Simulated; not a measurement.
**I started on a Cu site in zincblende CuI, 64 atoms, charge +2**

The calculation used DFT, PBEsol, PAW, plane waves.

Command:

```sh
dft run in.yaml --threads 8 --pin off --max-ram 118750MiB --runs-dir r --events-out ev --progress --plain --backend cuda --devices 0, --max-vram 170GiB
```

The input less its lattice and atoms:

```yaml
crystal:
  symmetry: { detect: false }
kpoints:
  mp_grid: { grid: [1, 1, 1], shift: [0.25, 0.25, 0.25] }
hamiltonian:
  xc: pbesol
total_charge: 2
scf:
  occupations: { method: fermi_dirac, width: 0.01 }
relax:
  f_tol: 0.03
  max_steps: 80
  escape_saddle: false
  adjacent_minimum: "off"
output:
  forces: true
  eigenvalues: true
  populations: true
  charged_corrections: { epsilon: 6.5 }
```

Start:

```xyz
64
Lattice="11.8817 0.0000 0.0000 0.0000 11.8817 0.0000 0.0000 0.0000 11.8817" Properties=species:S:1:pos:R:3 pbc="T T T"
Cu    0.0405   11.8768    0.0290
Cu   11.8775   11.8782    5.9675
Cu    0.0203    5.9344   11.8669
Cu    0.0019    5.9348    5.9418
Cu    5.9522   11.8615    0.0243
Cu    6.0149   11.8731    5.9286
Cu    5.9561    5.9036    0.0019
Cu    2.9709    2.9848   11.8756
Cu    2.9522    2.9776    5.9425
Cu    2.9873    8.9303   11.8577
Cu    2.9463    8.9431    5.9431
Cu    8.8917    2.9304    0.0010
Cu    8.9068    2.9605    5.9748
Cu    8.8925    8.9056   11.8308
Cu    8.9320    8.9368    5.9230
Cu    2.9464   11.8367    2.9434
Cu    2.9107    0.0073    8.8764
Cu    2.9681    5.9390    2.9571
Cu    2.9472    5.9547    8.9287
Cu    8.8704    0.0018    2.9930
Cu    8.9340    0.0283    8.9064
Cu    8.9158    5.9464    2.9943
Cu    8.9049    5.9230    8.9079
Cu   11.8698    2.9560    2.9703
Cu   11.8607    2.9662    8.9022
Cu   11.8615    8.8989    2.9715
Cu    0.0424    8.9260    8.9067
Cu    5.9375    2.9485    2.9987
Cu    5.9169    2.9840    8.9092
Cu    5.9075    8.9303    2.9684
Cu    5.9386    8.8906    8.9113
I     5.9400    5.9163    5.9435
I     1.4502    1.5003    1.4934
I     1.5155    1.5022    7.4230
I     1.4936    7.3961    1.4825
I     1.4880    7.4227    7.4307
I     7.4433    1.4981    1.4621
I     7.3793    1.4716    7.4282
I     7.4059    7.4157    1.4977
I     7.4421    7.4216    7.4206
I     4.4830    4.4399    1.4816
I     4.4805    4.4417    7.4120
I     4.4585   10.4040    1.4973
I     4.4348   10.3861    7.4373
I    10.4149    4.4146    1.5035
I    10.4153    4.4285    7.3899
I    10.3781   10.3941    1.5073
I    10.4025   10.3742    7.4314
I     4.4661    1.4820    4.4697
I     4.4723    1.4839   10.3972
I     4.4175    7.4188    4.5013
I     4.4292    7.4421   10.3993
I    10.3715    1.4847    4.4322
I    10.3730    1.5057   10.3939
I    10.4110    7.4165    4.4507
I    10.4104    7.4246   10.4066
I     1.4992    4.4289    4.4191
I     1.5239    4.4677   10.4302
I     1.4661   10.4022    4.4653
I     1.4515   10.3673   10.3595
I     7.4292    4.4663    4.4583
I     7.4290    4.4416   10.4161
I     7.4457   10.4127    4.4659
I     7.4253   10.3842   10.3802
```

Steps:

| step | energy less the first (eV) | largest force component (eV/Å) |
| --- | --- | --- |
| start | 0.000 | 3.811 |
| 1 | -3.397 | 2.056 |
| 2 | -5.275 | 0.919 |
| 3 | -5.952 | 0.844 |
| 4 | -6.246 | 1.151 |
| 5 | -6.487 | 1.165 |
| 6 | -6.713 | 0.848 |
| 7 | -6.912 | 0.559 |
| 8 | -7.035 | 0.225 |
| 9 | -7.076 | 0.036 |
| 10 | -7.078 | 0.012 |

A structure on the way, about -5.27 eV from the start:

```xyz
64
Lattice="11.8817 0.0000 0.0000 0.0000 11.8817 0.0000 0.0000 0.0000 11.8817" Properties=species:S:1:pos:R:3 pbc="T T T"
Cu    0.0244   11.8749    0.0220
Cu   11.8765    0.0063    5.9632
Cu    0.0143    5.9362   11.8773
Cu    0.0096    5.9337    5.9379
Cu    5.9540   11.8676    0.0172
Cu    5.9876   11.8711    5.9343
Cu    5.9520    5.9181    0.0018
Cu    2.9733    2.9712    0.0025
Cu    2.9449    2.9622    5.9357
Cu    2.9764    8.9326   11.8652
Cu    2.9306    8.9675    5.9593
Cu    8.9063    2.9419   11.8816
Cu    8.9267    2.9406    5.9771
Cu    8.9007    8.9092   11.8459
Cu    8.9487    8.9482    5.9173
Cu    2.9461   11.8548    2.9507
Cu    2.9265    0.0027    8.8957
Cu    2.9668    5.9404    2.9491
Cu    2.9393    5.9622    8.9462
Cu    8.8864   11.8816    2.9785
Cu    8.9315    0.0185    8.9098
Cu    8.9440    5.9584    2.9614
Cu    8.9280    5.9189    8.9234
Cu   11.8715    2.9536    2.9721
Cu   11.8696    2.9670    8.9154
Cu   11.8683    8.9077    2.9625
Cu    0.0235    8.9171    8.9085
Cu    5.9402    2.9373    2.9806
Cu    5.9340    2.9643    8.9409
Cu    5.9244    8.9409    2.9629
Cu    5.9285    8.9137    8.9251
I     5.8394    5.7413    5.8284
I     1.4716    1.4910    1.4869
I     1.4890    1.4965    7.4271
I     1.4883    7.4203    1.4783
I     1.4804    7.4176    7.4239
I     7.4318    1.4854    1.4755
I     7.4013    1.4765    7.4347
I     7.4126    7.4232    1.4916
I     7.6534    7.6513    7.6246
I     4.4725    4.4411    1.4875
I     4.2501    4.2654    7.6508
I     4.4475   10.4077    1.4786
I     4.4471   10.3999    7.4346
I    10.4079    4.4311    1.4805
I    10.4113    4.4409    7.4095
I    10.3780   10.3914    1.4914
I    10.4190   10.4047    7.4331
I     4.4546    1.4678    4.4617
I     4.4523    1.4641   10.4055
I     4.2425    7.6620    4.3037
I     4.4485    7.4286   10.4040
I    10.3852    1.4705    4.4457
I    10.3938    1.4904   10.3981
I    10.4114    7.4195    4.4545
I    10.4175    7.4176   10.4112
I     1.4897    4.4385    4.4309
I     1.4948    4.4478   10.4157
I     1.4498   10.4132    4.4525
I     1.4677   10.3872   10.3831
I     7.6685    4.2634    4.2599
I     7.4322    4.4467   10.4041
I     7.4338   10.3955    4.4558
I     7.4243   10.4073   10.3974
```

End:

```
Cu I
1.0
    11.88167    0.00000    0.00000
     0.00000   11.88167    0.00000
     0.00000    0.00000   11.88167
Cu I
31 33
Direct
  0.99966 0.00292 0.99980
  0.99986 0.99383 0.49947
  0.00034 0.50789 0.00052
  0.00038 0.50194 0.50033
  0.49926 0.99379 0.99999
  0.50016 0.00305 0.50028
  0.50018 0.50193 0.00052
  0.25129 0.25195 0.00360
  0.23975 0.24290 0.49970
  0.24831 0.75386 0.00263
  0.25165 0.75397 0.49960
  0.74863 0.25171 0.99663
  0.76024 0.24446 0.49935
  0.75096 0.75323 0.99729
  0.74851 0.75403 0.50018
  0.25023 0.00209 0.25039
  0.24779 0.00059 0.75194
  0.25446 0.50659 0.25464
  0.23163 0.52001 0.76948
  0.75176 0.00058 0.24796
  0.74844 0.00187 0.74860
  0.76931 0.52000 0.23182
  0.74582 0.50639 0.74599
  0.00342 0.25194 0.25146
  0.99648 0.25171 0.74879
  0.00248 0.75389 0.24846
  0.99714 0.75321 0.75116
  0.49954 0.24286 0.23989
  0.49918 0.24446 0.76040
  0.49942 0.75394 0.25186
  0.49999 0.75399 0.74861
  0.49999 0.38022 0.50001
  0.12519 0.12570 0.12535
  0.11750 0.11935 0.62747
  0.12630 0.62656 0.12646
  0.12201 0.63160 0.62424
  0.62730 0.11932 0.11762
  0.62540 0.12753 0.62558
  0.62407 0.63162 0.12219
  0.62503 0.63412 0.62516
  0.37575 0.37814 0.12685
  0.33092 0.35736 0.66858
  0.37392 0.87632 0.12671
  0.37417 0.87947 0.62576
  0.88121 0.37385 0.11846
  0.87333 0.37832 0.62412
  0.87625 0.87560 0.12322
  0.87332 0.87653 0.62604
  0.37395 0.12605 0.37410
  0.37243 0.11958 0.88204
  0.37516 0.63389 0.37537
  0.37619 0.63194 0.87875
  0.88188 0.11957 0.37260
  0.87393 0.12547 0.87408
  0.87861 0.63197 0.37634
  0.87374 0.62617 0.87393
  0.12668 0.37813 0.37590
  0.11829 0.37388 0.88140
  0.12652 0.87634 0.37408
  0.12309 0.87558 0.87641
  0.66850 0.35734 0.33097
  0.62397 0.37831 0.87348
  0.62561 0.87945 0.37433
  0.62585 0.87650 0.87345
```

The run converged.

Time: 15 s of wall time on one NVIDIA GB200 with 8 processor threads, on a host shared with other runs; peak host memory 2.1 GiB.

(1) How much energy did the relaxation gain, and which atom moved most?

The run had no spin, and a state with a moment may lie lower. The one k point has no symmetry partners, which can distort the end along one axis.

Results:

(1) 7.08 eV in 10 steps, from a start with small random displacements; atom 32 (I) moved 1.40 Å, the median atom 0.08 Å (drift of the whole cell removed).
